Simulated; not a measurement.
The calculation used an electronic-structure code, DFT PBE, scalar-relativistic, plane waves, PAW. All cells share a 420 eV cutoff and Γ-centred k meshes spaced about 0.3 Å⁻¹ or finer (0.25 for metals, 2π included). No spin polarisation.

These are static total energies at zero pressure.

Two forms of Hf4H3 were relaxed alike.

1.

```
Hf H
1.0
    -2.24026    2.24026    4.64396
     2.24026   -2.24026    4.64396
     2.24026    2.24026   -4.64396
Hf H
4 3
Direct
  0.24802 0.24802 0.00000
  0.50000 0.00000 0.50000
  0.00000 0.50000 0.50000
  0.75198 0.75198 0.00000
  0.75000 0.25000 0.50000
  0.25000 0.75000 0.50000
  0.50000 0.50000 0.00000
```

2.

```
Hf H
1.0
     1.60034    0.92396   10.48832
    -1.60034    0.92396   10.48832
     0.00000   -1.84792   10.48832
Hf H
4 3
Direct
  0.12498 0.12498 0.12498
  0.87502 0.87502 0.87502
  0.37402 0.37402 0.37402
  0.62598 0.62598 0.62598
  0.24968 0.24968 0.24968
  0.50000 0.50000 0.50000
  0.75032 0.75032 0.75032
```

**Question.** Which form is favoured at zero pressure, and by what margin per atom?

**Answer.** They are level within the accuracy (6 meV/atom apart, with cell 2 the lower in these runs). Cell 1 has space group I4/mmm (No. 139), 13.3 Å³/atom and no gap on its mesh; cell 2 has space group R-3m (No. 166), 13.3 Å³/atom and no gap. Counting H atoms around Hf (those within 1.25 times the shortest such distance or 1.15 times the sum of covalent radii, 1.27 where that leaves under three; a slash parts the counts of unlike sites), cell 1 has Hf 4/5 and cell 2 has Hf 3/6. In cell 1, Hf on a site of symmetry 4mm has 5 H at 2.24–2.34 Å and 12 Hf at 3.17–3.24 Å; Hf on a site of symmetry mmm is surrounded by 4 H at 2.24–2.32 Å and 12 Hf at 3.17–3.24 Å; around H on a site of symmetry -4m2 lie 6 Hf at 2.24–2.32 Å; 1 more site not described. In cell 2, around Hf on its first site lie 6 H at 2.26–2.27 Å and 12 Hf at 3.20–3.23 Å; around Hf on its second site lie 3 H at 2.29 Å and 12 Hf at 3.16–3.23 Å; around H on a site of symmetry 3m lie 6 Hf at 2.26–2.29 Å; 1 more site not described. Both come from trial cells of a structure search, whose lowest cell (P-42m, 14.2 Å³/atom) lies 112 meV/atom below the lower of the two.

The k mesh leaves some 4 meV/atom of noise in the energy of each metallic cell. Spin–orbit coupling, which can matter for Hf, is left out. With hydrogen, zero-point motion can shift such differences by 10 meV/atom or more. Cells relaxed within their symmetry can be saddle points. Some types were kept out of the candidates beforehand, so the set may lack a known form.

Timing: 3 of the runs behind this (PBE cell relaxation; inputs of 7 atoms) needed 3 to 5 min of wall time each, on one thread of AMD EPYC 7R43 (Zen 3). Launch command: `dft run input.yaml --threads 1 --pin off --max-ram 2560MiB --backend cpu --events-out ev --progress --plain --runs-dir out`. The hosts were shared with other jobs. The program was a development build.
